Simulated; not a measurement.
The cell is a 6-atom cell of SnGeO4 built on the rutile structure (relaxed group Cmmm); cell and atoms were relaxed with r2SCAN. Space group Cmmm (No. 65), orthorhombic; a = 6.428 Å, b = 6.544 Å, c = 3.043 Å in the conventional setting, 10.67 Å³ an atom. Ge has 6 O at 1.87–1.94 Å; Sn has 6 O at 2.03–2.07 Å; O has 1 Ge at 1.87 Å and 2 Sn at 2.03 Å; O has 2 Ge at 1.94 Å and 1 Sn at 2.07 Å.

```yaml
crystal:
  lattice:
    - [3.21402, -3.27202, 0.00000]
    - [3.21402, 3.27202, 0.00000]
    - [0.00000, 0.00000, 3.04329]
  atoms:
    - { symbol: Ge, position: [0.50000, 0.50000, 0.50000] }
    - { symbol: Sn, position: [0.00000, 0.00000, 0.00000] }
    - { symbol: O, position: [0.20845, 0.20845, 0.50000] }
    - { symbol: O, position: [0.79155, 0.79155, 0.50000] }
    - { symbol: O, position: [0.68337, 0.31663, 0.00000] }
    - { symbol: O, position: [0.31663, 0.68337, 0.00000] }
```

The questions ask for values computed with an electronic-structure code on this geometry. Values at 0 K without nuclear motion; no magnetic order is allowed, and the phase may be a hypothetical one.

Q: Is there a gap with PBE, and of what kind?

A: The PBE gap is direct at Γ: 1.16 eV.

Q: How does the gap change from PBE to PBE+SOC (6×6×8)?

A: The PBE+SOC gap is direct at Γ: 1.16 eV. The gap differs by 0.00 eV from PBE's.

Q: How does the gap change from PBE to r2SCAN (6×6×8)?

A: The r2SCAN gap is direct at Γ: 1.83 eV. The gap differs by +0.67 eV from PBE's.

Q: How does the gap change from PBE to HSE06 (4×4×6)?

A: The HSE06 gap is direct at Γ: 2.97 eV. The gap differs by +1.81 eV from PBE's.

Q: Estimate the gap with PBE0 on 4×4×6.

A: The PBE0 gap is direct at Γ: 3.69 eV. The gap differs by +2.53 eV from PBE's.

Q: What are ε∞ and the Born charges with r2SCAN?

A: The electronic dielectric tensor ε∞ is 4.02, 4.04 and 4.36 along x, y and z. Born charges, averaged over directions: Ge +4.29, Sn +4.26, O -2.14 e. The program notes that the ground state's band table doesn't vouch for all the bands that the response reads.

Q: Relaxed again with PBEsol, is the cell stable at the zone centre, and where do its optical modes lie?

A: All optical modes at Γ are real, from 115 to 774 cm⁻¹ without the longitudinal term; this says nothing of other wave vectors. With the long-range field the highest mode reaches 785 cm⁻¹. By the program's warning the force constants, and with them frequencies and ε⁰, aren't converged on this mesh.

Q: What do these levels agree on?

A: r2SCAN covers 37 % of the step from PBE to HSE06. Spin-orbit coupling moves the least or the direct gap by up to 0.01 eV, so it can be left out where a tenth of an eV counts. Among these functionals the gap stays direct.

Only the levels marked +SOC include spin-orbit coupling.

The meshes of the hybrids are coarse, so their gaps aren't converged to the digits shown.

Run times: 10 timed runs behind this needed 6.2 to 87 s of wall time each (median 30 s), on 2 threads of AMD EPYC 7R13 (Zen 3), plus one NVIDIA H100 GPU for 5 of the runs. For example: PBE band structure (6 atoms), 6.2 s on 2 threads; r2SCAN single point (6 atoms), 8.1 s on 2 threads; PBE relaxation (6 atoms), 23 s on 2 threads; HSE06 single point (6 atoms), 38 s on one NVIDIA H100 GPU, with 2 threads; PBEsol phonon run, 52 s on one NVIDIA H100 GPU, with 2 threads; PBE0 single point (6 atoms), 54 s on one NVIDIA H100 GPU, with 2 threads. This isn't a like-for-like benchmark. The hosts were shared, and the program was a development build.
